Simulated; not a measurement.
Method: DFT PBE, scalar-relativistic, plane waves, PAW. Cutoff 420 eV, Γ-centred meshes of about 0.25 Å⁻¹ or finer for metals and 0.3 Å⁻¹ for insulators (2π included), Gaussian smearing. No spin polarisation.

All energies are static (0 K, no zero-point motion).

Two relaxed structures of Li2B3:

1.

```yaml
crystal:
  lattice:
    - [3.44375, 0.00000, 0.00000]
    - [-1.72188, 2.98238, 0.00000]
    - [0.00000, 0.00000, 6.45969]
  atoms:
    - { symbol: Li, position: [0.00000, 0.00000, 0.27016] }
    - { symbol: Li, position: [0.00000, 0.00000, 0.72984] }
    - { symbol: B, position: [0.50000, 0.00000, 0.50000] }
    - { symbol: B, position: [0.00000, 0.50000, 0.50000] }
    - { symbol: B, position: [0.50000, 0.50000, 0.50000] }
```

2.

```yaml
crystal:
  lattice:
    - [1.77770, -4.07514, 0.00000]
    - [1.77770, 4.07514, 0.00000]
    - [0.00000, 0.00000, 5.56830]
  atoms:
    - { symbol: Li, position: [0.33931, 0.66068, 0.40305] }
    - { symbol: Li, position: [0.66068, 0.33931, 0.59695] }
    - { symbol: Li, position: [0.83932, 0.16068, 0.09695] }
    - { symbol: Li, position: [0.16068, 0.83932, 0.90305] }
    - { symbol: B, position: [0.82574, 0.67426, 0.25000] }
    - { symbol: B, position: [0.17426, 0.32574, 0.75000] }
    - { symbol: B, position: [0.32574, 0.17426, 0.25000] }
    - { symbol: B, position: [0.67426, 0.82574, 0.75000] }
    - { symbol: B, position: [0.50000, 0.50000, 0.00000] }
    - { symbol: B, position: [0.00000, 0.00000, 0.50000] }
```

Question: Which form is favoured at zero pressure, and by what margin per atom?

Answer: Cell 2 is lower, by 111 meV/atom. Cell 1 has space group P6/mmm (No. 191), 13.3 Å³/atom and no gap on its mesh; cell 2 has space group Cmce (No. 64), 8.1 Å³/atom and no gap. Counting B atoms around Li (those within 1.25 times the shortest such distance or 1.15 times the sum of covalent radii), cell 1 has Li 6 and cell 2 has Li 9. Cell 1 and cell 2 both hold B–B nets. In cell 1, Li has 6 B at 2.27 Å; B has 4 B at 1.72 Å and 4 Li at 2.27 Å. In cell 2, around Li lie 6 B at 2.24–2.29 Å, 4 Li at 2.46–2.54 Å, 3 B at 2.48–2.60 Å, 1 B at 2.82 Å and 1 Li at 2.83 Å; around B on a site of symmetry 2 lie 4 B at 1.76–1.78 Å, 4 Li at 2.24–2.29 Å and 2 Li at 2.48 Å; around B on a site of symmetry 2/m lie 4 B at 1.76 Å, 4 Li at 2.27 Å, 2 Li at 2.60 Å and 2 Li at 2.82 Å. Both come from trial cells of a structure search, whose lowest cell (C2/m, 10.8 Å³/atom) lies 78 meV/atom below the lower of the two.

Weakly bound directions are ill-defined at this level, which has no dispersion term (P6/mmm), and this can change margins and order among such cells. With atoms moved at random, cell 2 came back. Cell 1 had no clear such test and can be a saddle point. Some structure types and database cells were kept out of the candidates from the start, so a known form may be missing.

Run times: 3 of the runs behind this (PBE cell relaxation; inputs of 5 to 10 atoms) took 20 s to 4.8 min of wall time each, on one thread of Arm Neoverse V1. Launch command: `dft run input.yaml --threads 1 --pin off --max-ram 2560MiB --backend cpu --events-out ev --progress --plain --runs-dir out`. The hosts were shared with other jobs. The program was a development build.
